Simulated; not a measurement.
PaIO in the PbFCl-type structure

Computed with an electronic-structure code (plane waves, PAW, 420 eV cutoff): PBE, scalar-relativistic, collinear spin, Γ-centred 8×8×4 mesh, 0.05 eV Gaussian smearing. The datasets are the program's generated set soft_2.

```
CELL_PARAMETERS angstrom
3.93481 0.00000 0.00000
0.00000 3.93481 0.00000
0.00000 0.00000 10.33484
ATOMIC_POSITIONS crystal
Pa 0.50000 0.00000 0.12320
Pa 0.00000 0.50000 0.87680
O 0.00000 0.00000 0.00000
O 0.50000 0.50000 0.00000
I 0.50000 0.00000 0.69269
I 0.00000 0.50000 0.30731
```

This is a trial structure made by placing the elements on a prototype's sites, so it needn't be the stable form.

Magnetic state: ferromagnetic, site spin moments Pa 1.16 μB.

The cell is relaxed to zero pressure at this level.

The cell has space group P4/nmm (read at 0.01 Å). In it the stress is 0.01, 0.01, -0.02, 0.00, 0.00, 0.00 GPa and the largest force component 0.001 eV/Å. Each change below starts from this cell, without further relaxation. Stress is in GPa, positive in compression, in the order xx, yy, zz, yz, xz, xy; energies are counted from the cell above and are free energies with the smearing's entropy, which match forces and stress in a metal.

Task: One atom was moved along a Cartesian axis, and these forces appeared. Which atom, and about how far?
```tsv
atom	Fx (eV/Å)	Fy	Fz
Pa1	0.000	0.016	0.002
Pa2	0.000	0.253	0.097
O3	0.000	0.052	-0.006
O4	0.000	-0.001	0.014
I5	0.000	-0.328	-0.102
I6	0.000	0.008	-0.004
```

Result: Atom 5 (I) is moved by 0.20 Å along y; the energy changes by 32.7 meV per cell.

Task: One atom was moved along a Cartesian axis, and these forces appeared. Which atom, and about how far?
| atom | Fx (eV/Å) | Fy | Fz |
| --- | --- | --- | --- |
| Pa1 | -1.132 | 0.000 | 0.230 |
| Pa2 | 0.310 | 0.000 | -0.123 |
| O3 | 0.507 | 0.000 | -0.259 |
| O4 | 0.053 | 0.000 | 0.045 |
| I5 | 0.010 | 0.000 | 0.025 |
| I6 | 0.253 | 0.000 | 0.082 |

Result: Atom 1 (Pa) is moved by 0.20 Å along x; the energy changes by 107.6 meV per cell.

Task: What stress follows from an engineering strain of 2 % in xx, atoms carried along?

Result: -2.45, -0.97, -0.99, 0.00, 0.00, 0.00 GPa; the energy changes by 25.1 meV per cell.
```tsv
atom	Fx (eV/Å)	Fy	Fz
Pa1	0.000	0.000	-0.231
Pa2	0.000	0.000	0.231
O3	0.000	0.000	0.082
O4	0.000	0.000	-0.082
I5	0.000	0.000	0.063
I6	0.000	0.000	-0.063
```
The change of the stress over the strain gives a clamped-atom stiffness of about 123 GPa for this component, a secant value that lies under the elastic constant in tension and over it in compression, by several per cent for each per cent of strain.
In a harmonic crystal the energy would rise by V(½Cε² − σ₀ε), with σ₀ the stress of the unstrained cell, = 24.4 meV, close to the run's value; the rest has the sign of the anharmonic part, which a secant stiffness overstates.

Task: What stress follows from an engineering strain of -2 % in yz, atoms carried along?

Result: 0.03, 0.06, 0.01, 0.73, 0.00, 0.00 GPa; the energy changes by 7.3 meV per cell.
```
atom  Fx (eV/Å)      Fy      Fz
 Pa1      0.000   0.099   0.005
 Pa2      0.000  -0.099  -0.005
  O3      0.000   0.059   0.002
  O4      0.000  -0.059  -0.002
  I5      0.000  -0.074  -0.003
  I6      0.000   0.074   0.003
```
The change of the stress over the strain gives a clamped-atom stiffness of about 37 GPa for this component.
In a harmonic crystal the energy would rise by V(½Cε² − σ₀ε), with σ₀ the stress of the unstrained cell, = 7.3 meV, which matches.

Semilocal functionals without a Hubbard U often give a metal, as here, for f-electron compounds that are insulators. Spin–orbit coupling, which matters for such heavy elements, is left out. The run wasn't fully tested for a lower electronic state. Site moments are of spin, integrated over atomic spheres. The structure is built of weakly bound layers, and this functional has no dispersion term, so their spacing and all that hangs on it (volume, the soft elastic constants, low modes, dielectric constants) are poorly given.

Run times: 5 timed runs behind this (inputs of 6 atoms) needed 70 s to 2.1 min of wall time each (median 81 s), on 4 threads (processor not recorded). The program was a development build.
